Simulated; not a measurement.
Two free-standing sheets computed with an electronic-structure code: PtTe2 (1T monolayer, relaxed with r2SCAN, a = 3.983 Å); SrCl2 (2H monolayer, relaxed with r2SCAN, a = 4.187 Å). Levels count from the vacuum; they are Kohn-Sham or hybrid levels of free sheets, without interface dipoles, strain from stacking or quasiparticle shifts. All cells are non-magnetic, without nuclear motion, and some may be hypothetical.

```json
{"level": "PBE", "PtTe2 valence top (eV)": "-4.70", "PtTe2 conduction bottom (eV)": "-3.99", "SrCl2 valence top (eV)": "-8.12", "SrCl2 conduction bottom (eV)": "-3.09"}
{"level": "r2SCAN", "PtTe2 valence top (eV)": "-4.93", "PtTe2 conduction bottom (eV)": "-4.07", "SrCl2 valence top (eV)": "-8.50", "SrCl2 conduction bottom (eV)": "-3.05"}
{"level": "HSE06", "PtTe2 valence top (eV)": "-5.05", "PtTe2 conduction bottom (eV)": "-3.94", "SrCl2 valence top (eV)": "-9.09", "SrCl2 conduction bottom (eV)": "-2.79"}
{"level": "HSE06+SOC", "PtTe2 valence top (eV)": "-4.61", "PtTe2 conduction bottom (eV)": "-3.92", "SrCl2 valence top (eV)": "-9.09", "SrCl2 conduction bottom (eV)": "-2.79"}
{"level": "PBE0", "PtTe2 valence top (eV)": "-5.35", "PtTe2 conduction bottom (eV)": "-3.63", "SrCl2 valence top (eV)": "-9.49", "SrCl2 conduction bottom (eV)": "-2.46"}
```

Question: Work out the band offsets of the pair with HSE06+SOC.

Answer: Valence offset: -4.61 − (-9.09) = 4.48 eV, with PtTe2 on top. Conduction offset: |-3.92 − (-2.79)| = 1.13 eV, with PtTe2 lower.

Question: Which type of alignment is that, and where do carriers collect?

Answer: Type I: both edges of PtTe2 lie inside the gap of SrCl2, so electrons and holes collect in PtTe2. All levels in the table give this type.

Question: What is the lattice mismatch?

Answer: (4.187 − 3.983)/3.983 = +5.1 %, so a stack forms a moiré pattern or strains both layers.

Question: Do the edges of SrCl2 straddle the water redox levels at pH 0, −4.44 and −5.67 eV?

Answer: The conduction bottom, -2.79 eV, lies 1.65 eV above H⁺/H₂, and the valence top, -9.09 eV, 3.42 eV below O₂/H₂O: yes, before overpotentials and solvation.

Only the levels marked +SOC include spin-orbit coupling.

Where an edge lies off the special points, it is a point of the mesh or the k point where a search put PBE's edge or least direct gap, reused for the other functionals, whose own edges may lie a little apart; PBE's own value is read along its path and can be a few hundredths of an eV high.

The meshes of the hybrids are coarse, so their gaps aren't converged to the digits shown.

Cost: 14 timed runs behind this (inputs of 3 atoms) took 9.2 s to 1.9 min of wall time each (median 20 s), on 2 threads of AMD EPYC 7R13 (Zen 3), plus one NVIDIA H100 GPU for 10 of the runs. Of these: PBE band structure (2 runs), 9.2 to 11 s each on 2 threads; PBE relaxation (2 runs), 16 to 19 s each on one NVIDIA H100 GPU, with 2 threads; r2SCAN relaxation (2 runs), 17 to 20 s each on one NVIDIA H100 GPU, with 2 threads; r2SCAN single point (2 runs), 17 to 20 s each on 2 threads; PBE0 single point (2 runs), 32 to 97 s each on one NVIDIA H100 GPU, with 2 threads; HSE06 single point (2 runs), 31 s to 1.7 min each on one NVIDIA H100 GPU, with 2 threads. This isn't a like-for-like benchmark. The hosts were shared, so the times are rough. The program was a development build.
